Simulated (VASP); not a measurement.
Input of a VASP 6.6.1 run:

INCAR

```
PREC     = Accurate       # precision mode
ENCUT    = 520            # plane-wave cutoff, eV
EDIFF    = 1E-7           # SCF threshold, eV
ISMEAR   = 0              # smearing method
SIGMA    = 0.05           # smearing width, eV
LREAL    = F              # projectors in reciprocal space
LASPH    = T              # aspherical terms in the spheres
NELM     = 80             # most SCF steps
ALGO     = Fast           # electronic algorithm
ISIF     = 2              # what is computed and relaxed
LWAVE    = F              # write WAVECAR
LCHARG   = F              # write CHGCAR
GGA      = PE             # functional
NBANDS   = 16             # bands
```

File KPOINTS:

```
regular mesh
0
Gamma
  6 6 6
```

Contents of POSCAR:

```
ThSb
1.0
    0.0000000000      3.2410867411      3.2410867411
    3.2410867411      0.0000000000      3.2410867411
    3.2410867411      3.2410867411      0.0000000000
Th Sb
1 1
Direct
    0.5000000000      0.5000000000      0.5000000000
    0.0000000000      0.0000000000      0.0000000000
```

Potentials or basis: VASP PAW PBE potentials, release 64 (Th, Sb).

Run with:

```bash
$ cat potpaw_PBE.64/Th/POTCAR potpaw_PBE.64/Sb/POTCAR > POTCAR
$ mpirun -np 1 vasp_std > vasp.out
```

(1) Estimate the pressure.

(2) Predict the band gap on the k mesh.

## Answers

(1) -3.7 GPa.

(2) none (metal or under the smearing width).

Caveat: spin-orbit coupling is left out, which moves the levels of the heavy elements.

Cost: the PBE single point behind this (2 atoms in its input) took 46 s (wall time) on one MPI rank of Intel Xeon Platinum 8488C (Sapphire Rapids). The host was shared with other jobs.
